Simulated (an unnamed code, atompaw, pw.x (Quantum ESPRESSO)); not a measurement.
Equation-of-state test of one PAW (atompaw) potential (promethium (Pm))

```
Element                 : promethium (Pm)
Generator               : atompaw 4.2.0.5
Type                    : PAW
Functional              : PBE
Relativity              : scalar-relativistic
Frozen core             : [Kr] 4d10
Valence charge          : 15
Reference configuration : 4f4 5s2 5p6 5d1 6s2 6p0
Partial waves           : 5s (bound): rc 2.45 bohr; 6s (bound): rc 2.65 bohr; 5p (bound): rc 2.65 bohr; 6p (bound, empty): rc 2.40 bohr; 5d (bound): rc 2.65 bohr; 5d channel at 4.1 Ry: rc 2.65 bohr; 4f (bound): rc 1.70 bohr; 4f channel at 2.35 Ry: rc 1.70 bohr
Local potential         : bessel scheme, radius 2.40 bohr
Core correction         : smooth core density matched at 2.45 bohr
Augmentation charge     : besselshape compensation charge, radius 2.30 bohr; PAW radius 2.65 bohr; waves and projectors: custom rrkj vanderbiltortho
```

Crystal test: sc Pm in pw.x 7.5, no spin, 13³ k-points, Fermi–Dirac smearing 0.01 Ry, cutoffs 85/850 Ry. The reference is all-electron LAPW (unnamed code) with the same functional, mesh and smearing; V0 and B0 come from Birch–Murnaghan fits to the pressures at five volumes. Errors are pseudo minus all-electron; Δ is the rms difference of the E(V) curves that follow from these fits, minima aligned, over ±6 % about the mean V0. Mesh and smearing are coarse, so the numbers serve the comparison and aren't converged zero-temperature values; the lattice is a test structure that the element need not adopt. Spin polarisation and strong correlation are left out, which matters for this element.

| V (Å³/atom) | P all-electron (GPa) | P pseudo (GPa) |
| --- | --- | --- |
| 16.989 | 4.54 | 11.72 |
| 17.436 | 1.63 | 8.03 |
| 17.883 | -0.78 | 4.88 |
| 18.330 | -2.76 | 2.29 |
| 18.777 | -4.34 | 0.22 |

All-electron: a0 = 2.607 Å (V0 = 17.73 Å³/atom), B0 = 92.3 GPa.

Pseudopotential: mean pressure error (GPa): +5.77. The pressure does not cross zero within the volumes sampled, so no fit is given. The largest radius (2.65 bohr) exceeds half the bond length (2.47 bohr), so the spheres overlap, which is one possible source of error among others. This is a poor potential for the solid.

Problem. At the middle volume, how do free energy and pressure move when the wave cutoff is lowered (ecutrho held at 850 Ry)?

Solution.

```json
{"cutoff (Ry)": "38", "shift of F (meV/atom)": "+698.3", "shift of P (GPa)": "-45.60"}
{"cutoff (Ry)": "51", "shift of F (meV/atom)": "+46.0", "shift of P (GPa)": "-0.02"}
{"cutoff (Ry)": "68", "shift of F (meV/atom)": "+10.5", "shift of P (GPa)": "-0.88"}
```

The run at the middle volume (84 k-points, 14 iterations) took about 49 s on one core of a shared host (Intel(R) Xeon(R) 6975P-C, 192 threads, 378 GiB, load 75).
